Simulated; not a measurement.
A relaxed cell of SnGe₃Se₄ is given with its symmetry left out. The cell was found from a structure generator's guess, not taken from experiment.

The calculation used DFT PBE, scalar-relativistic, plane waves, PAW. Cutoff 420 eV, Γ-centred mesh, Gaussian smearing, no spin polarisation.

```cif
data_structure
_symmetry_space_group_name_H-M 'P 1'
_symmetry_Int_Tables_number 1
_cell_length_a 5.7752
_cell_length_b 5.7752
_cell_length_c 5.7752
_cell_angle_alpha 90.000
_cell_angle_beta 90.000
_cell_angle_gamma 90.000
_cell_volume 192.62
loop_
_atom_site_label
_atom_site_type_symbol
_atom_site_fract_x
_atom_site_fract_y
_atom_site_fract_z
_atom_site_occupancy
Sn1 Sn 0.00000 0.00000 0.00000 1
Ge1 Ge 0.50000 0.00000 0.50000 1
Ge2 Ge 0.00000 0.50000 0.50000 1
Ge3 Ge 0.50000 0.50000 0.00000 1
Se1 Se 0.50000 0.50000 0.50000 1
Se2 Se 0.00000 0.50000 0.00000 1
Se3 Se 0.50000 0.00000 0.00000 1
Se4 Se 0.00000 0.00000 0.50000 1
```

Formation energies are uncorrected and refer to the elements' standard structures at the same level. The references include grey tin.

Task: What space group does it have?

Result: Pm-3m (No. 221), with Sn and Ge ordered on rock salt sites. Conventional cell: a = 5.775 Å. Around Sn lie 6 Se at 2.89 Å; around Ge lie 6 Se at 2.89 Å; Se on a site of symmetry m-3m has 6 Ge at 2.89 Å; Se on a site of symmetry 4/mmm has 2 Sn at 2.89 Å and 4 Ge at 2.89 Å.

Task: What is its formation energy per atom?

Result: −0.24 eV/atom.

Task: Is it a metal?

Result: There is no gap on the 8×8×8 mesh, but valence and conduction bands overlap by only 0.14 eV, so at this level it is a semimetal.

The last run used an 8×8×8 mesh for its 8-atom cell and Gaussian smearing of 0.10 eV. The zero gap may come from the functional, which often closes small gaps. The reference form of Se is held partly by dispersion forces, which this level lacks. Symmetry constrained the relaxation, so the result can be a saddle point. Another cell of SnGe3Se4 relaxed alike, in R-3m, lies 21 meV/atom lower, so this cell isn't the stable form at this level.

Wall times with 8 atoms in the input, where recorded: PBE single point, 4.1 s; PBE cell relaxation (3 runs), 31 s to 5.1 min each. They ran on one thread of Intel Xeon 6975P-C (Granite Rapids). Launch command: `dft run input.yaml --threads 1 --pin off --max-ram 2560MiB --backend cpu --events-out ev --progress --plain --runs-dir out`. This isn't a like-for-like benchmark. The hosts were shared, and the program was a development build.
